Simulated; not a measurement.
Method: r2SCAN, no spin polarisation; PAW, plane waves to 500 eV, 5×5×5 Γ-centred mesh, fermi-dirac occupations (width 0.1 eV), atoms fixed.

Computed maps in the lattice plane spanned by a (left to right, 5.56 Å, 17 points from zero) and b (bottom to top, 5.56 Å, 17 points from zero), 90° apart, at height 0.000 along c. The fields are smooth PAW ones with compensation charges, not the true ones near nuclei.

Valence density. Digits on a logarithmic scale: 0 up to 0.03 e/Å³, each further digit a factor of 1.6, 9 from 1.3 e/Å³ up:
```
99954321000123599
99654332111234569
65544433222344455
43444444333444444
22344454444444433
11234455445554332
00123454334544321
00123443223443210
00123443223443210
01234454334543210
12334555445544321
23344444444544432
44444443334444443
65544432223344455
99654321112334569
99953210001234599
99964210000124699
```

ELF. Ten even steps from '0' (0.01) to '9' (0.93):
```
74211110000011124
22113331000122112
11134543101244311
11245664212455431
01245676324666531
00124676225776431
00012452002664310
00001220000232100
00012320000221000
00134662002542100
01346775226764210
01356664236765421
11345542124665421
11134421013454311
22112210001333112
74211100000111124
97211000000001127
```

Q: The cell is AlCuSe₂. Which atoms lie within 0.2 Å of this plane, and where (fractions of a and b)?

A: Cu at (0.00, 0.00), Al at (0.50, 0.50). The whole cell:
```yaml
crystal:
  lattice:
    - [0.00000, 5.56457, 0.00000]
    - [5.56457, 0.00000, 0.00000]
    - [2.78228, 2.78228, -5.57707]
  atoms:
    - { symbol: Cu, position: [0.00000, 0.00000, 0.00000] }
    - { symbol: Cu, position: [0.75000, 0.25000, 0.50000] }
    - { symbol: Al, position: [0.50000, 0.50000, 0.00000] }
    - { symbol: Al, position: [0.25000, 0.75000, 0.50000] }
    - { symbol: Se, position: [0.37500, 0.39120, 0.75000] }
    - { symbol: Se, position: [0.60880, 0.12500, 0.25000] }
    - { symbol: Se, position: [0.87500, 0.85880, 0.75000] }
    - { symbol: Se, position: [0.14120, 0.62500, 0.25000] }
```

Origin: a known structure type with other elements, at an estimated volume, so it need not be a known compound.

The run behind this (8 atoms in its input) took 5.9 min of wall time on one thread (processor not recorded). The program was a development build.
